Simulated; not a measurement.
## MoH: from a trial structure to a relaxed crystal

Computed with DFT PBE, scalar-relativistic, plane waves, PAW. Cutoff 420 eV, Γ-centred k mesh, Gaussian smearing, no spin polarisation in the final step.

MoH was placed on the AuCd (B19) structure type (Pmma, No. 51), with Mo in place of Cd, H in place of Au, at a guessed volume.

```xyz
4
Lattice="3.9530 0.0000 0.0000 0.0000 2.6159 0.0000 0.0000 0.0000 4.0360" Properties=species:S:1:pos:R:3 pbc="T T T"
H     2.9647    1.3080    0.7588
H     0.9882    1.3080    3.2772
Mo    2.9647    0.0000    2.7727
Mo    0.9882    0.0000    1.2633
```

Cell and atoms relax at zero pressure; the relaxation can't lower the symmetry of the start. After a coarse first stage the cell is made exact in the group found at 0.06 Å.

The zero of energy is the elements' standard structures at the same level (H₂ as a molecule); no fitted shifts are applied.

Question: Describe the relaxed structure.

Answer: It ends in Pmmm (No. 47). Conventional cell: a = 2.540 Å, b = 2.776 Å, c = 2.850 Å. Around H lie 4 Mo at 1.99 Å; Mo is coordinated by 4 H at 1.99 Å.

```cif
data_structure
_symmetry_space_group_name_H-M 'Pmmm'
_symmetry_Int_Tables_number 47
_cell_length_a 2.5401
_cell_length_b 2.7759
_cell_length_c 2.8500
_cell_angle_alpha 90.000
_cell_angle_beta 90.000
_cell_angle_gamma 90.000
_cell_volume 20.10
loop_
_atom_site_label
_atom_site_type_symbol
_atom_site_symmetry_multiplicity
_atom_site_Wyckoff_symbol
_atom_site_fract_x
_atom_site_fract_y
_atom_site_fract_z
_atom_site_occupancy
H1 H 1 f 0.50000 0.50000 0.00000 1
Mo1 Mo 1 d 0.50000 0.00000 0.50000 1
```

Question: What are its volume, energy, density and gap?

Answer: The volume per atom is 10.05 Å³. The density is 8.01 g/cm³. The energy over the elements is 0.52 eV/atom. The gap on the 10×18×16 mesh is 0 eV (a metal).

The final run used a 10×18×16 mesh on its 4-atom cell and 0.10 eV smearing. For metals, differences of a few meV/atom aren't resolved. Symmetry constrained the relaxation, so the result can be a saddle point.

Cost: 4 runs of about 7.7 core-minutes in all, on Arm Neoverse V1 (shared hosts).